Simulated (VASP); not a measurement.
# SrO in VASP: work function with r2SCAN

Aim: the work function of SrO with r2SCAN.

All numbers are computed with VASP 6.6.1; they aren't measurements. Logs are shortened: lines on timing, memory, paths and dates and some standing lists are left out, and cuts for length are marked.

## 1. Starting point

The cell holds a slab with vacuum, 10 atoms: a = 3.654 Å, b = 5.168 Å, c = 21.309 Å, α = 90.00°, β = 90.00°, γ = 90.00°.

The cell was built by a generator and needn't be a form met in nature.

## 2. Work function, r2SCAN

The input, INCAR:

```
PREC = Accurate
ENCUT = 520
EDIFF = 1E-6
ISMEAR = 0
SIGMA = 0.03
LREAL = F
LASPH = T
NELM = 100
ALGO = Normal
ISIF = 2
LWAVE = F
LCHARG = T
LDIPOL = T
IDIPOL = 3
DIPOL = 0.5 0.5 0.500
METAGGA = R2SCAN
LMIXTAU = T
LVHAR = T
LVACPOTAV = T
KPAR = 4
```

The input, KPOINTS:

```
Automatic mesh
0
Gamma
  7 5 1
```

The input, POSCAR:

```
SrO                                     
1.0
    3.6543561400      0.0000000000      0.0000000000
    0.0000000000      5.1680400000      0.0000000000
    0.0000000000      0.0000000000     21.3086965700
  Sr              O             
     5     5
Direct
     0.0000000000000000    0.0000000000000000    0.3328920375588552
     0.5000000000000000    0.5000000000000000    0.4117321539103747
     0.0000000000000000    0.0000000000000000    0.5000023600000034
     0.5000000000000000    0.5000000000000000    0.5882678460896252
     0.0000000000000000    0.0000000000000000    0.6671079624411445
     0.0000000000000000    0.5000000000000000    0.3368633251181182
     0.5000000000000000    0.0000000000000000    0.4099014461989707
     0.0000000000000000    0.5000000000000000    0.5000023600000034
     0.5000000000000000    0.0000000000000000    0.5900985538010292
     1.0000000000000000    0.5000000000000000    0.6631366748818818
```

Potentials or basis: VASP PAW PBE potentials, release 64 (Sr_sv, O).

The run is started by

```
cat potpaw_PBE.64/Sr_sv/POTCAR potpaw_PBE.64/O/POTCAR > POTCAR
mpirun -np 4 vasp_std > vasp.out
```

OUTCAR:

```text
PREC = Accurate
   ENCUT = 520
   EDIFF = 1E-6
   ISMEAR = 0
   LREAL = F
   LASPH = T
   NELM = 100
   ISIF = 2
   METAGGA = R2SCAN

 ion  position               nearest neighbor table
   1  0.000  0.000  0.333-   7 2.46   7 2.46   6 2.59   6 2.59   3 3.56   2 3.58   2 3.58   2 3.58
                             2 3.58   3 5.10   3 5.10
   2  0.500  0.500  0.412-   6 2.43   6 2.43   7 2.58   7 2.58   8 2.62   8 2.62   1 3.58   1 3.58
                             1 3.58   1 3.58   3 3.68   3 3.68   3 3.68   3 3.68   4 3.76
   3  0.000  0.000  0.500-   8 2.58   8 2.58   9 2.65   9 2.65   7 2.65   7 2.65   5 3.56   1 3.56
                             4 3.68   4 3.68   4 3.68   4 3.68   2 3.68   2 3.68   2 3.68   2 3.68
   4  0.500  0.500  0.588-  10 2.43  10 2.43   9 2.58   9 2.58   8 2.62   8 2.62   5 3.58   5 3.58
                             5 3.58   5 3.58   3 3.68   3 3.68   3 3.68   3 3.68   2 3.76
   5  0.000  0.000  0.667-   9 2.46   9 2.46  10 2.59  10 2.59   3 3.56   4 3.58   4 3.58   4 3.58
                             4 3.58   3 5.10   3 5.10
   6  0.000  0.500  0.337-   2 2.43   2 2.43   1 2.59   1 2.59
   7  0.500  0.000  0.410-   1 2.46   1 2.46   2 2.58   2 2.58   3 2.65   3 2.65
   8  0.000  0.500  0.500-   3 2.58   3 2.58   4 2.62   4 2.62   2 2.62   2 2.62
   9  0.500  0.000  0.590-   5 2.46   5 2.46   4 2.58   4 2.58   3 2.65   3 2.65
  10  0.000  0.500  0.663-   4 2.43   4 2.43   5 2.59   5 2.59

  LATTYP: Found a simple orthorhombic cell.
 ALAT       =     3.6543561400
 B/A-ratio  =     1.4142135583
 C/A-ratio  =     5.8310399298

  Lattice vectors:

 A1 = (   3.6543561400,   0.0000000000,   0.0000000000)
 A2 = (   0.0000000000,   5.1680400000,   0.0000000000)
 A3 = (   0.0000000000,   0.0000000000,  21.3086965700)

Analysis of symmetry for initial positions (statically):
=====================================================================
 Subroutine PRICEL returns:
 Original cell was already a primitive cell.

 Routine SETGRP: Setting up the symmetry group for a
 simple orthorhombic supercell.

 Subroutine GETGRP returns: Found  8 space group operations
 (whereof  8 operations were pure point group operations)
 out of a pool of  8 trial point group operations.

The static configuration has the point symmetry D_2h.

Analysis of symmetry for dynamics (positions and initial velocities):
=====================================================================
 Subroutine PRICEL returns:
 Original cell was already a primitive cell.

 Routine SETGRP: Setting up the symmetry group for a
 simple orthorhombic supercell.

 Subroutine GETGRP returns: Found  8 space group operations
 (whereof  8 operations were pure point group operations)
 out of a pool of  8 trial point group operations.

The dynamic configuration has the point symmetry D_2h.

 Subroutine INISYM returns: Found  8 space group operations
 (whereof  8 operations are pure point group operations),
 and found     1 'primitive' translations

----------------------------------------------------------------------------------------

                                     Primitive cell

  volume of cell :     402.4330

  direct lattice vectors                    reciprocal lattice vectors
     3.654356140  0.000000000  0.000000000     0.273646016  0.000000000  0.000000000
     0.000000000  5.168040000  0.000000000     0.000000000  0.193496954  0.000000000
     0.000000000  0.000000000 21.308696570     0.000000000  0.000000000  0.046929196

  length of vectors
     3.654356140  5.168040000 21.308696570     0.273646016  0.193496954  0.046929196

  position of ions in fractional coordinates (direct lattice)
     0.000000000  0.000000000  0.332892038
     0.500000000  0.500000000  0.411732154
     0.000000000  0.000000000  0.500002360
     0.500000000  0.500000000  0.588267846
     0.000000000  0.000000000  0.667107962
     0.000000000  0.500000000  0.336863325
     0.500000000  0.000000000  0.409901446
     0.000000000  0.500000000  0.500002360
     0.500000000  0.000000000  0.590098554
     0.000000000  0.500000000  0.663136675

  ion indices of the primitive-cell ions
   primitive index   ion index
                 1           1
                 2           2
                 3           3
                 4           4
                 5           5
                 6           6
                 7           7
                 8           8
                 9           9
                10          10

----------------------------------------------------------------------------------------

 KPOINTS: Automatic mesh

Automatic generation of k-mesh.
 Grid dimensions read from file:
 generate k-points for:    7    5    1

 Generating k-lattice:

  Cartesian coordinates                     Fractional coordinates (reciprocal lattice)
     0.039092288  0.000000000  0.000000000     0.142857143  0.000000000  0.000000000
     0.000000000  0.038699391  0.000000000     0.000000000  0.200000000  0.000000000
     0.000000000  0.000000000  0.046929196     0.000000000  0.000000000  1.000000000

  Length of vectors
     0.039092288  0.038699391  0.046929196

  Shift w.r.t. Gamma in fractional coordinates (k-lattice)
     0.000000000  0.000000000  0.000000000

 Subroutine IBZKPT returns following result:
 ===========================================

 Found     12 irreducible k-points:

 Following reciprocal coordinates:
            Coordinates               Weight
  0.000000  0.000000  0.000000      1.000000
  0.142857  0.000000  0.000000      2.000000
  0.285714  0.000000  0.000000      2.000000
  0.428571  0.000000  0.000000      2.000000
  0.000000  0.200000  0.000000      2.000000
  0.142857  0.200000  0.000000      4.000000
  0.285714  0.200000  0.000000      4.000000
  0.428571  0.200000  0.000000      4.000000
  0.000000  0.400000  0.000000      2.000000
  0.142857  0.400000  0.000000      4.000000
  0.285714  0.400000  0.000000      4.000000
  0.428571  0.400000  0.000000      4.000000
   k-points           NKPTS =     12   k-points in BZ     NKDIM =     12   number of bands    NBANDS=     48
   number of dos      NEDOS =    301   number of ions     NIONS =     10
   total plane-waves  NPLWV = 179200
   dimension x,y,z NGX =    28 NGY =   40 NGZ =  160
   dimension x,y,z NGXF=    56 NGYF=   80 NGZF=  320
   ions per type =               5   5
   NGX,Y,Z   is equivalent  to a cutoff of  12.74, 12.87, 12.48 a.u.
   NGXF,Y,Z  is equivalent  to a cutoff of  25.48, 25.73, 24.97 a.u.
 SYSTEM =  unknown system
   PREC   = accura    normal or accurate (medium, high low for compatibility)
   ISTART =      0    job   : 0-new  1-cont  2-samecut
   ICHARG =      2    charge: 1-file 2-atom 10-const
   ISPIN  =      1    spin polarized calculation?
   LNONCOLLINEAR =      F non collinear calculations
   LSORBIT =      F    spin-orbit coupling
   LASPH  =      T    aspherical Exc in radial PAW
   ENCUT  =  520.0 eV  38.22 Ry    6.18 a.u.   6.79  9.61 39.62*2*pi/ulx,y,z
   NELM   =    100;   NELMIN=  2; NELMDL= -5     # of ELM steps
   EDIFF  = 0.1E-05   stopping-criterion for ELM
   LREAL  =      F    real-space projection
   EDIFFG = 0.1E-04   stopping-criterion for IOM
   NSW    =      0    number of steps for IOM
   IBRION =     -1    ionic relax: 0-MD 1-quasi-New 2-CG
   NFREE  =      0    steps in history (QN), initial steepest desc. (CG)
   ISIF   =      2    stress and relaxation
   ISYM   =      2    0-nonsym 1-usesym 2-fastsym
   POTIM  = 0.5000    time-step for ionic-motion
   TEBEG  =    0.0;   TEEND  =   0.0 temperature during run
   PSTRESS=    0.0 pullay stress
   NELECT =      80.0000    total number of electrons
   NUPDOWN=      -1.0000    fix difference up-down
   EMIN   =  10.00;   EMAX   =-10.00  energy-range for DOS
   EFERMI =   0.00;   METHOD = LEGACY
   ISMEAR =     0;   SIGMA  =   0.03  broadening in eV -4-tet -1-fermi 0-gaus
   EFERMI_NEDOS =   21; number of points for ismear=-14 and -15
   IALGO  =     38    algorithm
   IMIX   =      4    mixing-type and parameters
     AMIX     =   0.40;   BMIX     =  1.00
     AMIX_MAG =   1.60;   BMIX_MAG =  1.00
  volume/ion in A,a.u.               =      40.24       271.58
  Fermi-wavevector in a.u.,A,eV,Ry     =   0.955448  1.805534 12.420493  0.912880
  Thomas-Fermi vector in A             =   2.084286
   LORBIT       =      0    0 simple, 1 ext, 2 COOP (PROOUT), +10 PAW based schemes
   METAGGA = R2SCAN    functional components
   LHFCALC =     F    Hartree Fock is set to
   AEXX    =    0.0000 exact exchange contribution
   IVDW    =     0    specifies the selected vdW correction
   LEPSILON=     F    determine dielectric tensor
   LRPA    =     F    only Hartree local field effects (RPA)
 non-spin polarized calculation
 Gauss-broadening in eV      SIGMA  =   0.03
  energy-cutoff  :      520.00
  volume of cell :      402.43
 maximum number of plane-waves:     10860
 NGX is ok and might be reduce to    28
   NGX = 13   NGY = 19   NGZ = 79

 number of electron      80.0000008 magnetization

 dipolmoment           0.000000      0.000000     -0.000744 electrons x Angstroem

 Free energy of the ion-electron system (eV)
  ---------------------------------------------------
  ext. energy  EPLUGINS =         0.00000000
  ---------------------------------------------------
  free energy    TOTEN  =      -132.06640678 eV

  energy without entropy =     -132.06640678  energy(sigma->0) =     -132.06640678

 E-fermi :  -0.7274     XC(G=0):  -5.0938

 val. band max:       -0.9008835913   @ k =   0.0000   0.0000   0.0000
 cond. band min:       1.1201822451   @ k =   0.0000   0.0000   0.0000
 fundamental gap:      2.0210658364
 Fermi energy:        -0.7273729042

 k-point     1 :       0.0000    0.0000    0.0000
  band No.  band energies     occupation
      1     -36.3399      2.00000
      2     -36.3326      2.00000
      3     -35.7427      2.00000
      4     -34.4383      2.00000
      5     -34.4223      2.00000
      6     -19.3097      2.00000
[... 40 lines left out ...]
     47       3.9123      0.00000
     48       4.3140      0.00000
[... 559 lines left out ...]
     47       4.5394      0.00000
     48       4.7081      0.00000

------------------------ aborting loop because EDIFF is reached ----------------------------------------

  FORCE on cell =-STRESS in cart. coord.  units (eV):
  Direction    XX          YY          ZZ          XY          YZ          ZX
  --------------------------------------------------------------------------------------
  -------------------------------------------------------------------------------------
  Total        4.2104673     -8.5189828     -0.1427516      0.0000000      0.0000000      0.0000000
  in kB       16.7628267    -33.9160060     -0.5683264      0.0000000      0.0000000      0.0000000
  external PRESSURE =      -5.9071686 kB  Pullay stress =       0.0000000 kB

 VOLUME and BASIS-vectors are now :
 -----------------------------------------------------------------------------
  energy-cutoff  :      520.00
  volume of cell :      402.43
      direct lattice vectors                 reciprocal lattice vectors
     3.654356140  0.000000000  0.000000000     0.273646016  0.000000000  0.000000000
     0.000000000  5.168040000  0.000000000     0.000000000  0.193496954  0.000000000
     0.000000000  0.000000000 21.308696570     0.000000000  0.000000000  0.046929196

 POSITION                                       TOTAL-FORCE (eV/Angst)
 -----------------------------------------------------------------------------------
      0.00000      0.00000      7.09350        -0.000000     -0.000000      0.006925
      1.82718      2.58402      8.77348         0.000000     -0.000000     -0.002316
      0.00000      0.00000     10.65440         0.000000     -0.000000     -0.000000
      1.82718      2.58402     12.53522         0.000000      0.000000      0.002316
      0.00000      0.00000     14.21520         0.000000     -0.000000     -0.006925
      0.00000      2.58402      7.17812        -0.000000     -0.000000     -0.001094
      1.82718      0.00000      8.73447         0.000000      0.000000     -0.006015
      0.00000      2.58402     10.65440         0.000000     -0.000000     -0.000000
      1.82718      0.00000     12.57423         0.000000      0.000000      0.006015
      0.00000      2.58402     14.13058         0.000000     -0.000000      0.001094
 -----------------------------------------------------------------------------------
    total drift:                               -0.000000      0.000000     -0.151605

  FREE ENERGIE OF THE ION-ELECTRON SYSTEM (eV)
  ---------------------------------------------------
  free  energy   TOTEN  =      -132.0664067805 eV

  energy  without entropy=     -132.0664067805  energy(sigma->0) =     -132.06640678

 vacuum level on the upper side and lower side of the slab         2.229         2.236
```

Run time: 7.6 min. Hardware: 4 MPI ranks of Intel Xeon 6975P-C (Granite Rapids), shared host; peak memory 0.58 GiB.

Results:

```
Free energy                            : -132.0664 eV
Largest force                          : 0.007 eV/Å
Band gap on the k mesh                 : 2.02 eV, direct
Ionisation potential of the upper face : 3.13 eV
```

Forces on the atoms (eV/Å):
```
Sr   0.000  0.000  0.007
Sr   0.000  0.000 -0.002
Sr   0.000  0.000  0.000
Sr   0.000  0.000  0.002
Sr   0.000  0.000 -0.007
O    0.000  0.000 -0.001
O    0.000  0.000 -0.006
O    0.000  0.000  0.000
O    0.000  0.000  0.006
O    0.000  0.000  0.001
```

Levels at points of the mesh, in eV from the valence-band top:
| k point | band 36 | band 37 | band 38 | band 39 | band 40 | band 41 | band 42 | band 43 | band 44 | band 45 |
| --- | --- | --- | --- | --- | --- | --- | --- | --- | --- | --- |
| (0.00, 0.00, 0.00) | -0.39 | -0.38 | -0.34 | -0.25 | 0.00 | 2.02 | 2.21 | 3.07 | 3.49 | 4.01 |

Caveat: the PAW data sets were made with another functional, which shifts forces and pressure a little. r2SCAN opens gaps a little over a GGA but as a rule still falls short of measured ones.
